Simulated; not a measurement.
**NiO2 (CdI2 type): a single-point run**

Wanted: a converged single-point run for NiO2 (CdI2 type), and a check of what comes out. The structure is shown as the input types it.

Method: DFT PBE, scalar-relativistic, plane waves, PAW.

4 further runs of the same task are left out: 1 for a known fault of the program, 3 that didn't finish. Runs told in other sessions of the task aren't counted.

## (1) The structure to begin with

The structure is trigonal, space group P-3m1 (No. 164). Conventional cell: a = 2.257 Å, b = 2.257 Å, c = 4.284 Å, α = 90.00°, β = 90.00°, γ = 120.00°. Around Ni (site symmetry -3m) lie 6 O at 1.51 Å. Around O (site symmetry 3m) lie 3 Ni at 1.51 Å.

Structure file:

```
Ni O
1.0
     2.25698    0.00000    0.00000
    -1.12849    1.95461    0.00000
     0.00000    0.00000    4.28361
Ni O
1 2
Direct
  0.00000 0.00000 0.00000
  0.33333 0.66667 0.17592
  0.66667 0.33333 0.82408
```

## (2) The run

input.yaml

```yaml
crystal:
  lattice:
    - [2.25698382, 0.0, 0.0]
    - [-1.12849191, 1.95460533, 0.0]
    - [0.0, 0.0, 4.2836077]
  atoms:
    - { symbol: Ni, position: [0.0, 0.0, 0.0], spin: 4.0 }
    - { symbol: O, position: [0.3333333333333, 0.6666666666667, 0.1759224506] }
    - { symbol: O, position: [0.6666666666667, 0.3333333333333, 0.8240775494] }
basis:
  ecutwfc: 420
  ecutrho_ratio: 4
kpoints:
  mp_grid: { grid: [14, 14, 6] }
hamiltonian:
  xc: pbe
scf:
  occupations: { method: gaussian, width: 0.05 }
  max_iter: 60
output:
  forces: true
  stress: true
magnetization:
  spin_polarized: true
```

Command:

```console
$ dft run input.yaml --threads 2 --pin off --max-ram 2662MiB --backend cpu --events-out ev --progress --plain --runs-dir out
```

**Question.** How will this run end, and is anything wrong with its input?

The run converged and reported no error, with warnings (given moment on shells, seeded moment not kept). It gives a pressure of 470 GPa and a largest force of 24.5 eV/Å, which is large; a structure far from rest gives such values too, whatever the setting.

The structure was scaled down until the atoms press into each other. The shortest distance in the input is 1.51 Å, between atoms 1 (Ni) and 3 (O).

Fix: use the intended lattice or bond lengths.

Of two timed runs behind this (inputs of 3 atoms), the shorter took 3.8 s of wall time and the longer 27 s, on 2 threads of Arm Neoverse V2. The hosts were shared with other jobs. The program was a development build.
